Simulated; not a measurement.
# MnPt5P (P4/mmm): which magnetic order lies lowest

One table from this session's results is given with a row withheld; the runs are named, their logs left out.

Method: DFT r²SCAN, scalar-relativistic, plane waves, PAW.

### The starting structure

It takes space group P4/mmm (No. 123, tetragonal). Conventional cell: a = 3.908 Å, b = 3.908 Å, c = 6.937 Å, α = 90.00°, β = 90.00°, γ = 90.00°. Mn (site symmetry 4/mmm) is surrounded by 12 Pt at 2.76 to 2.81 Å. Around P (site symmetry 4/mmm) lie 8 Pt at 2.43 Å. Around Pt (site symmetry 2mm) lie 2 P at 2.43 Å and 7 Pt at 2.76 to 2.90 Å and 2 Mn at 2.81 Å. Pt (site symmetry 4/mmm) has 4 Mn at 2.76 Å and 8 Pt at 2.81 Å as nearest neighbours.

Coordinates:

```
Mn P Pt
1.0
     3.90845    0.00000    0.00000
     0.00000    3.90845    0.00000
     0.00000    0.00000    6.93736
Mn P Pt
1 1 5
Direct
  0.50000 0.50000 0.00000
  0.00000 0.00000 0.50000
  0.00000 0.50000 0.29063
  0.00000 0.50000 0.70937
  0.50000 0.00000 0.29063
  0.50000 0.00000 0.70937
  0.00000 0.00000 0.00000
```

An earlier run at r²SCAN left this cell at 15.139 Å³/atom and -0.02 GPa (8×8×6 mesh).

The first run:

input.yaml reads:

```yaml
crystal:
  lattice:
    - [3.9084536026, 0.0, 0.0]
    - [0.0, 3.9084536026, 0.0]
    - [0.0, 0.0, 13.8747176752]
  atoms:
    - { symbol: Mn, position: [0.5, 0.5, 0.0], spin: 3.5 }
    - { symbol: P, position: [0.0, 0.0, 0.25] }
    - { symbol: Pt, position: [0.0, 0.5, 0.145316789] }
    - { symbol: Pt, position: [0.0, 0.5, 0.354683211] }
    - { symbol: Pt, position: [0.5, 0.0, 0.145316789] }
    - { symbol: Pt, position: [0.5, 0.0, 0.354683211] }
    - { symbol: Pt, position: [0.0, 0.0, 0.0] }
    - { symbol: Mn, position: [0.5, 0.5, 0.5], spin: 3.5 }
    - { symbol: P, position: [0.0, 0.0, 0.75] }
    - { symbol: Pt, position: [0.0, 0.5, 0.645316789] }
    - { symbol: Pt, position: [0.0, 0.5, 0.854683211] }
    - { symbol: Pt, position: [0.5, 0.0, 0.645316789] }
    - { symbol: Pt, position: [0.5, 0.0, 0.854683211] }
    - { symbol: Pt, position: [0.0, 0.0, 0.5] }
basis:
  ecutwfc: 500
  ecutrho_ratio: 4
kpoints:
  mp_grid: { grid: [8, 8, 2] }
hamiltonian:
  xc: r2scan
scf:
  occupations: { method: gaussian, width: 0.05 }
  lower_state_search: "off"
output:
  forces: true
  stress: true
  eigenvalues: true
  populations: true
magnetization:
  spin_polarized: true
```

Command:

```sh
dft run input.yaml --threads 4 --pin off --max-ram 10240MiB --backend cpu --events-out ev --progress --plain --runs-dir out
```

Steps of the session up to this table: Ferromagnetic, larger cell; Antiferromagnetic, propagation vector (0, 0, 1/2); Antiferromagnetic, propagation vector (1/2, 1/2, 0); Antiferromagnetic, propagation vector (1/2, 1/2, 1/2); Antiferromagnetic, propagation vector (0, 1/2, 0); Antiferromagnetic, propagation vector (0, 1/2, 1/2); No spin polarisation.

One of the session's tables, all rows but one given; the rest of the session is left out.

| order | above the lowest (meV/atom) | largest moment (μB) | pressure (GPa) |
| --- | --- | --- | --- |
| ferromagnetic | 0.0 | 4.20 | 0.0 |
| antiferromagnetic, propagation vector (0, 0, 1/2) | 3.7 | 4.21 | 0.0 |
| antiferromagnetic, propagation vector (1/2, 1/2, 0) | 9.6 | 4.25 | 0.4 |
| antiferromagnetic, propagation vector (1/2, 1/2, 1/2) | ? | ? | ? |
| antiferromagnetic, propagation vector (0, 1/2, 0) | 4.7 | 4.21 | 0.1 |
| antiferromagnetic, propagation vector (0, 1/2, 1/2) | 2.9 | 4.21 | 0.0 |
| no spin polarisation | 472.5 | 0.00 | -6.1 |

Q: Estimate the row for antiferromagnetic, propagation vector (1/2, 1/2, 1/2) from the others.

The run gave: above the lowest (meV/atom): 9.4; largest moment (μB): 4.24; pressure (GPa): 0.4. In the column «above the lowest (meV/atom)» it lies between antiferromagnetic, propagation vector (0, 1/2, 0) (4.7) and antiferromagnetic, propagation vector (1/2, 1/2, 0) (9.6).

The first row is the run of the earlier session that started with parallel moments (-9621.5589 eV/atom).

Limits of these values: Only these orders were tried, at zero temperature; the one found in experiment may not be among them. Warnings in the runs' records: stability check not made.

Wall-clock times, where recorded: r2SCAN fixed-volume relaxation (7 atoms), 1.7 min; r2SCAN single point (11 runs, 7 to 14 atoms), 22 s to 4.1 min each; r2SCAN cell relaxation (14 atoms), 11 min. They ran on 4 threads of Arm Neoverse V1. This isn't a like-for-like benchmark. The hosts were shared with other jobs. The program was a development build.
